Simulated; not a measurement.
Level of theory: DFT PBE, scalar-relativistic, plane waves, PAW. All cells share a 420 eV cutoff and Γ-centred k meshes spaced at most about 0.3 Å⁻¹ (about 0.25 or finer for metals, 2π included). No spin polarisation.

Each guess is relaxed in cell and atoms at zero pressure, on a coarse mesh first where it starts far from rest and then on a converged one. The steps can't lower the symmetry of the start, but it can rise. Energies are static (0 K, no zero-point motion).

Two unrelaxed guesses for Sb3S2:

A.

```
Sb S
1.0
     5.25225    0.00000    0.00000
     0.00000    5.25225    0.00000
     0.00000    0.00000    5.17830
Sb S
3 2
Direct
  0.50000 0.00000 0.50000
  0.00000 0.50000 0.50000
  0.00000 0.00000 0.50000
  0.50000 0.50000 0.23287
  0.50000 0.50000 0.76713
```

B.

```
Sb S
1.0
     3.31634    1.91469    3.97719
    -3.31634    1.91469    3.97719
     0.00000   -3.82938    3.97719
Sb S
3 2
Direct
  0.50000 0.50000 0.00000
  0.00000 0.50000 0.50000
  0.50000 0.00000 0.50000
  0.07623 0.07623 0.07623
  0.92377 0.92377 0.92377
```

Task: Where do they end, and which end is lower?

Result: B ends lower, by 151 meV/atom. A: P4/mmm at 28.6 Å³/atom → P4/mmm at 31.7 Å³/atom; B: R-3m at 30.3 Å³/atom → R-3m at 26.9 Å³/atom. Counting S atoms around Sb (those within 1.25 times the shortest such distance or 1.15 times the sum of covalent radii, 1.27 where that leaves under three; the shortest distance is added where it exceeds 1.18 times the sum of covalent radii; a slash parts the counts of unlike sites), the end of A has Sb 4 from 3.2 Å/8+8 from 4.3 Å and the end of B has Sb 2. The end of A holds Sb–Sb nets (shortest 2.89 Å) and S–S pairs (shortest 2.02 Å); in the end of B the shortest Sb–Sb distance is 3.08 Å, near bonding range too and the shortest S–S distance is 3.56 Å. End of A. Conventional cell: a = 5.775 Å, c = 4.758 Å. Sb on a site of symmetry mmm is surrounded by 2 Sb at 2.89 Å and 4 S at 3.20 Å; around Sb on a site of symmetry 4/mmm lie 4 Sb at 2.89 Å; around S lie 1 S at 2.02 Å, 1 S at 2.74 Å and 4 Sb at 3.20 Å. End of B. Conventional cell: a = 6.161 Å, c = 12.255 Å. Around Sb lie 2 S at 2.76 Å and 4 Sb at 3.08 Å; around S lie 3 Sb at 2.76 Å.

Ends held by symmetry can be saddle points. Neither end is the lowest form computed: that has the anti-tetradymite type, space group R-3m (No. 166) and lies 0.33 eV/atom below the better end. Even the lowest of the cells shown lies +0.26 eV/atom against the elements. Weakly bound directions are ill-defined at this level, which has no dispersion term (R-3m), and this can change margins and order among such cells. Spin–orbit coupling, which can matter for Sb, is left out. In R-3m, P4/mmm an odd number of electrons in the primitive cell allows no gap without spin; a larger cell or a magnetic state could open one. Some structure types and database cells were kept out of the candidates from the start, so a known form may be missing.
